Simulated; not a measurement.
# PtSb (zincblende): other levels of theory at one geometry

An exercise on one series of results from a longer session: the logs are not shown, and one member is left open.

Method: DFT at several levels, plane waves, PAW.

2 further runs of the same task are left out: 1 that didn't finish, 1 set aside as unsound or not needed. Runs told in other sessions of the task aren't counted.

### Starting point

Symmetry: F-43m, No. 216, cubic system. Conventional cell: a = 6.011 Å, b = 6.011 Å, c = 6.011 Å, α = 90.00°, β = 90.00°, γ = 90.00°. Around Pt (site symmetry -43m) lie 4 Sb at 2.60 Å. Around Sb (site symmetry -43m) lie 4 Pt at 2.60 Å.

As a file:

```xyz
2
Lattice="0.0000 3.0053 3.0053 3.0053 0.0000 3.0053 3.0053 3.0053 0.0000" Properties=species:S:1:pos:R:3 pbc="T T T"
Pt    0.0000    0.0000    0.0000
Sb    1.5027    1.5027    1.5027
```

An earlier run at PBE left this cell at 27.144 Å³/atom and 0.11 GPa (12×12×12 mesh), no gap.

Levels to run: PBE+SOC; r²SCAN; PBEsol; LDA. Hardware: 2 threads of Arm Neoverse V1, shared host.

Set-up of the first run:

Contents of input.yaml:

```yaml
crystal:
  lattice:
    - [0.0, 3.0053100785, 3.0053100785]
    - [3.0053100785, 0.0, 3.0053100785]
    - [3.0053100785, 3.0053100785, 0.0]
  atoms:
    - { symbol: Pt, position: [0.0, 0.0, 0.0] }
    - { symbol: Sb, position: [0.25, 0.25, 0.25] }
basis:
  ecutwfc: 420
  ecutrho_ratio: 4
kpoints:
  mp_grid: { grid: [12, 12, 12] }
hamiltonian:
  xc: pbe
scf:
  occupations: { method: gaussian, width: 0.05 }
output:
  forces: true
  stress: true
  eigenvalues: true
  populations: true
  dos: { projected: true, de: 0.02 }
  write_density: true
  write_potential: true
  elf: true
  volumetric_format: npy
magnetization:
  noncollinear: true
  spin_orbit: true
```

Launch:

```sh
$ dft run input.yaml --threads 2 --pin off --max-ram 2662MiB --backend cpu --events-out ev --progress --plain --runs-dir out
```

Steps of the session up to this table: PBE+SOC; r²SCAN; PBEsol; LDA.

One table of the session follows, with a row left open; its other results are not shown here.

```
  level  pressure (GPa)
    PBE             0.1
    LDA               ?
 PBEsol            -3.7
PBE+SOC            -0.1
 r²SCAN            -2.6
```

Q: Estimate the row for LDA from the others.

As computed: pressure (GPa): -5.8. In the column «pressure (GPa)» it is the lowest.

The pressure runs from -5.8 GPa (LDA) to 0.1 GPa (PBE); a negative pressure means that level wants a smaller cell, a positive one a larger cell. Total energies of different levels have different zeros and can't be compared.

Wall times with 2 atoms in the input: PBEsol single point, 5.1 s; LDA single point, 5.1 s; r2SCAN single point, 14 s; PBE single point, 31 s; PBE single point with spin-orbit coupling, 33 s. They ran on 2 threads of Arm Neoverse V1. This isn't a like-for-like benchmark. The machines were shared, and the program was a development build.
